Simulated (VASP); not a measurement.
Runs of VASP 6.6.1 on AlN. The cell holds a slab with vacuum, 2 atoms: a = 3.121 Å, b = 3.121 Å, c = 28.000 Å, α = 90.00°, β = 90.00°, γ = 120.00°. The cell was built by a generator and needn't be a form met in nature.

```csv
task,cell,gap on the mesh (eV)
single point,as given,(a)
relaxation of the atoms,"atoms relaxed from: biaxial strain -0.020, atoms relaxed",3.08
relaxation of the atoms,"atoms relaxed from: biaxial strain -0.040, atoms relaxed",3.22
single point,"biaxial strain -0.020, atoms relaxed",3.08
```

Alike in all rows: level PBE+D3(BJ); potentials or basis VASP PAW PBE potentials, release 64 (Al, N); no spin polarisation; k mesh 9 × 9 × 1; cutoff (eV) 520; smearing gaussian 0.02 eV.

Task: Estimate the missing entries.

Result: (a) 2.92.

Caveats: the relaxation stopped at its first step, so nothing moved (some runs).

A k mesh can miss the band edges.

Cost: 4 timed runs behind this (inputs of 2 atoms) took 46 to 76 s of wall time each, on one MPI rank of Intel Xeon Platinum 8488C (Sapphire Rapids). The hosts were shared with other jobs.
